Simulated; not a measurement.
All numbers below come from an electronic-structure code, DFT PBE, scalar-relativistic, plane waves, PAW. Cutoff 420 eV, Γ-centred meshes of about 0.25 Å⁻¹ or finer for metals and 0.3 Å⁻¹ for insulators (2π included), Gaussian smearing. No spin polarisation.

Temperature and zero-point effects are left out.

Compare these two cells of Ca5SnN, each relaxed at this level.

A. Space group I4mm (No. 107), tetragonal, a = 4.891 Å, c = 17.497 Å. Around Ca on a site of symmetry 4mm lie 1 N at 2.37 Å, 8 Ca at 3.48–3.58 Å and 1 Sn at 3.58 Å; around Ca on a second site of symmetry 4mm lie 1 N at 2.31 Å, 5 Ca at 3.15–3.30 Å and 4 Sn at 3.49 Å; around Ca on a site of symmetry 2mm lie 2 N at 2.45 Å, 8 Ca at 3.30–3.48 Å and 2 Sn at 3.65 Å; Sn has 9 Ca at 3.49–3.65 Å; N is surrounded by 6 Ca at 2.31–2.45 Å; 1 more site not described.

B. Space group P3m1 (No. 156), trigonal, a = 3.690 Å, c = 17.992 Å. Ca on its first site has 3 Sn at 3.30 Å, 6 Ca at 3.69 Å and 3 Ca at 3.97 Å; around Ca on its second site lie 12 Ca at 3.69–3.97 Å; Ca on its third site has 3 N at 2.43 Å, 3 Ca at 3.27 Å, 6 Ca at 3.69 Å and 3 Ca at 4.19 Å; Sn is surrounded by 3 Ca at 3.30 Å, 3 Ca at 3.51 Å, 6 Sn at 3.69 Å and 1 N at 4.11 Å; N has 6 Ca at 2.43–2.50 Å, 6 N at 3.69 Å and 1 Sn at 4.11 Å; 2 more sites not described.

Problem. Which form is favoured at zero pressure, and by what margin per atom?

Solution. B is lower, by 18 meV/atom. A has space group I4mm (No. 107), 29.9 Å³/atom and no gap on its mesh; B has space group P3m1 (No. 156), 30.3 Å³/atom and no gap. Both come from trial cells of a structure search, whose lowest cell (Cm, 31.9 Å³/atom) lies 52 meV/atom below the lower of the two.

For metals, differences of a few meV/atom aren't resolved. A magnetic state wasn't ruled out in cells without spin, among them I4mm, P3m1. With atoms moved at random, B came back. A had no clear such test and can be a saddle point. Some structure types and database cells were kept out of the candidates from the start, so a known form may be missing.

Time and hardware: 3 of the runs behind this (PBE cell relaxation; inputs of 7 atoms) took 3.5 to 9 min of wall time each, on one thread of Intel Xeon at 2.7 GHz. Launch command: `dft run input.yaml --threads 1 --pin off --max-ram 2560MiB --backend cpu --events-out ev --progress --plain --runs-dir out`. The hosts were shared with other jobs. The program was a development build.
